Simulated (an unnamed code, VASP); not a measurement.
CsH in VASP and in the unnamed code

The input INCAR:

```
SYSTEM = CsH
PREC     = Accurate       ! precision mode
ENCUT    = 520            ! plane-wave cutoff, eV
EDIFF    = 1E-8           ! SCF threshold, eV
ISMEAR   = -1             ! smearing method
SIGMA    = 0.05           ! smearing width, eV
LREAL    = .False.        ! projectors in reciprocal space
LASPH    = .True.         ! aspherical terms in the spheres
NELM     = 100            ! most SCF steps
ALGO     = Fast           ! electronic algorithm
ISIF     = 2              ! what is computed and relaxed
LWAVE    = .False.        ! write WAVECAR
LCHARG   = .False.        ! write CHGCAR
GGA      = PE             ! functional
LEFG     = .True.       
NBANDS   = 12             ! bands
```

KPOINTS

```
regular mesh
0
Gamma
  11 11 11
  0 0 0
```

File POSCAR:

```
CsH
1.0
    0.0000000000      3.5229588113      3.5229588113
    3.5229588113      0.0000000000      3.5229588113
    3.5229588113      3.5229588113      0.0000000000
Cs H
1 1
Direct
    0.0000000000      0.0000000000      0.0000000000
    0.2500000000      0.2500000000      0.2500000000
```

Input for the unnamed code:

```yaml
crystal:
  lattice:
    - [0.0, 3.5229588113, 3.5229588113]
    - [3.5229588113, 0.0, 3.5229588113]
    - [3.5229588113, 3.5229588113, 0.0]
  atoms:
    - { symbol: Cs, position: [0.0, 0.0, 0.0] }
    - { symbol: H, position: [0.25, 0.25, 0.25] }
kpoints:
  mp_grid: { grid: [11, 11, 11] }
scf:
  occupations: { method: fermi_dirac, width: 0.05 }
hamiltonian:
  xc: pbe
  pseudopotentials: { kind: paw }
output:
  forces: true
  stress: true
  eigenvalues: true
  efg: { contact_densities: true }
```

Change from the starting cell: volume scaled by 1.02, PAW files.

Alike in both runs: task electric field gradients; functional PBE; k mesh 11 × 11 × 11; occupations fermi-dirac, width 0.05 eV; no spin polarisation.

|  | VASP | unnamed code |
| --- | --- | --- |
| version | VASP 6.6.1 | unnamed code |
| potentials or method | VASP PAW PBE potentials, release 64 (Cs_sv, H) | PAW with the unnamed code's default frozen-core files, scalar-relativistic |
| plane-wave cutoff (eV) | 520 | 420 |
| valence electrons in the cell | 10 | 10 |

|  | VASP | unnamed code | unnamed code less VASP |
| --- | --- | --- | --- |
| gap on the k mesh at the Fermi level (eV) | 2.90 | 2.90 | +0.002 |
| pressure (GPa) | -0.1 | -0.1 | +0.01 |
| Vzz of the field gradient on the site that differs most (V/Å²) | 0.0 | 0.0 | 0.00 |

The unnamed code warned: «gradients_without_spin_orbit».

Caveats: spin-orbit coupling is left out, which moves the levels of the heavy elements; an odd mesh through Γ misses points on the zone boundary, where band edges often lie.

Time and hardware:

- unnamed code: 8.2 s of wall time on 1 thread of an Intel Xeon Platinum 8259CL (Skylake/Cascade Lake), started by `dft run input.yaml --threads 1 --pin off --max-ram 2048MiB --backend cpu --events-out ev --progress --plain --runs-dir out`.

Each run was timed once on a host shared with other jobs, which can slow it. A run may also have computed things that aren't shown. The unnamed code was a development build. These times show the scale of the cost.
